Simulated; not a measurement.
Input

```yaml
crystal:
  lattice:
    - [-1.9410716391, 1.9412826658, 1.393758871]
    - [1.9412826658, -1.9410716391, 1.393758871]
    - [3.5489729922, 3.5489729922, -1.3933723753]
  atoms:
    - { symbol: Nb, position: [9.41294e-05, 0.9999058706, 1.0] }
    - { symbol: Nb, position: [0.7499058706, 0.2500941294, 0.5] }
hamiltonian:
  xc: blyp
  pseudopotentials:
    kind: paw
    paw:
      Nb: "pseudopotentials/Nb.paw"
basis:
  ecutwfc: 420
  fft_grid_basis: typed
kpoints:
  mp_grid: { grid: [21, 21, 10], shift: [0, 0, 0] }
magnetization:
  spin_polarized: false
scf:
  occupations: { method: fermi_dirac, width: 0.1 }
```

and its output:

```
Engine: dft, x86_64-unknown-linux-gnu
Pseudopotentials: kind: paw
Pseudopotential: Nb, paw, valence charge 13, recommended cutoff 420 eV (normal) 
Functional definition: BLYP
  parameter beta = 0.0042
  parameter a = 0.04918
  parameter b = 0.132
  parameter c = 0.2533
  parameter d = 0.349
  exchange = b88_x(beta = beta)
  correlation = lyp_c(a = a, b = b, c = c, d = d)
Crystal: 2 atoms, lattice volume = 38.409 Å³
Basis set: ecut = 420 eV, 749 PW (Γ), exchange–correlation on 48×48×72 points (8 copies of the dense FFT grid, shifted against one another)
Bands: 17, of which v1, the nominal top of the filled ones, is band 13 counted from 1 (12 counted from 0)
Symmetry: 4 space group operations
Space group: C2/c (ITA 15), of the structure as read, at distance tolerance 3.4e-5 Å
k-points: 1166 of 4410
Non-local potential: Nb, projectors of the file, l = 0: 3, l = 1: 2, l = 2: 2, l = 3: 1
PAW form: soft (Blöchl's): semilocal exchange-correlation on the pseudo side does not see the compensation charge
PAW frozen core: Nb, regenerated for the run's functional, and the local potential with it (the file was generated under x = pbe(κ = 0.804, μ = 0.2195149727645171), c = pbe(β = 0.06672455060314922))
PAW one-centre angular grid: Nb, 590 points (default); XC on 64 Gauss nodes
Initial density: superposition of atomic densities (neutral atoms: chi_scale 0, normalization atom), corrected by the library's trained network
Initial wavefunctions: pseudopotential atomic-orbital guess
Functional: x = b88, c = lyp
SCF iter   1: F=—  HF=-9130.022473 eV  |F-HF|=—  |Δ(HF+E_count)|=         —  Δρ=9.75e-3  dr2=4.34e-2  ethr=1.77e-3  ⟨swp⟩=5.1  Hψ=88607  notcnv=0
SCF iter   2: F=—  HF=-9130.013868 eV  |F-HF|=—  |Δ(HF+E_count)|=   8.61e-3  Δρ=5.80e-3  dr2=1.55e-2  ethr=1.67e-4  ⟨swp⟩=1.0  Hψ=29184  notcnv=0
SCF iter   3: F=—  HF=-9130.010224 eV  |F-HF|=—  |Δ(HF+E_count)|=   3.64e-3  Δρ=5.26e-4  dr2=6.80e-5  ethr=5.96e-5  ⟨swp⟩=3.0  Hψ=36079  notcnv=0
SCF iter   4: F=—  HF=-9130.010267 eV  |F-HF|=—  |Δ(HF+E_count)|=   4.30e-5  Δρ=3.85e-5  dr2=2.74e-7  ethr=2.62e-7  ⟨swp⟩=2.2  Hψ=27529  notcnv=0
iter 5 did not close the SCF: its close was put off for the readings that it lacked (scf_convergence_deferred on its scf_iter line)
SCF iter   5: F=-9130.010267 eV  HF=-9130.010267 eV  |F-HF|=1.67e-8  |Δ(HF+E_count)|=   1.44e-7  Δρ=1.13e-5  dr2=3.64e-8  ethr=1.05e-9  ⟨swp⟩=2.0  Hψ=35820  notcnv=0
SCF iter   6: F=-9130.010267 eV  HF=-9130.010267 eV  |F-HF|=3.69e-10  |Δ(HF+E_count)|=   5.56e-9  Δρ=2.21e-6  dr2=9.25e-10  ethr=1.40e-10  ⟨swp⟩=1.0  Hψ=61507  notcnv=0
SCF 1 converged in 6 iterations: F = -9130.010267 eV  dr2 = 9.25e-10
SCF converged after 6 iterations
Free energy (F): -9130.010267 eV
Harris-Foulkes:  -9130.010267 eV  (|F-HF|=3.69e-10)
Internal energy: -9129.932376 eV  (E = F + TS)
E sigma→0 (E₀):  -9129.971321 eV
Entropy (-TS):   -0.077892 eV (-38.946 meV/atom)
Fermi energy:    17.210362 eV
--- Per-component energies (eV) ---
  E_band       = -155.954370
  E_kinetic    = 788.535972
  E_local      = -1477.560995  (includes V_loc(G=0)·N_el)
  E_nonlocal   = 240.962344
  E_hartree    = 461.857985
  E_xc         = -344.148293
  E_vxc        = -416.597203  (∫ρ·V_xc dr)
  E_paw        = -6179.169218  (= ΣΔE_a)
  E_vpaw       = -215.011113  (= ΣTr[D̂ρ^β])
  E_aug_tail   = 0.000018  (compensation charges beyond the density's cutoff)
  E_ewald      = -2620.583795
  E_core_change = 0.173607  (= ΣΔE_core)
  E_smearing   = -0.077892  (= −TS)
  E_closure    = 0.000000  (closes the sum)
  Σ components = -9130.010267   (vs F -9130.010267, Δ=0.00e0)
```

Run time: the run behind this (2 atoms in its input) took 11 s of wall time on 2 threads of AMD EPYC 7R43 (Zen 3). The host was shared with other jobs. The program was a development build.
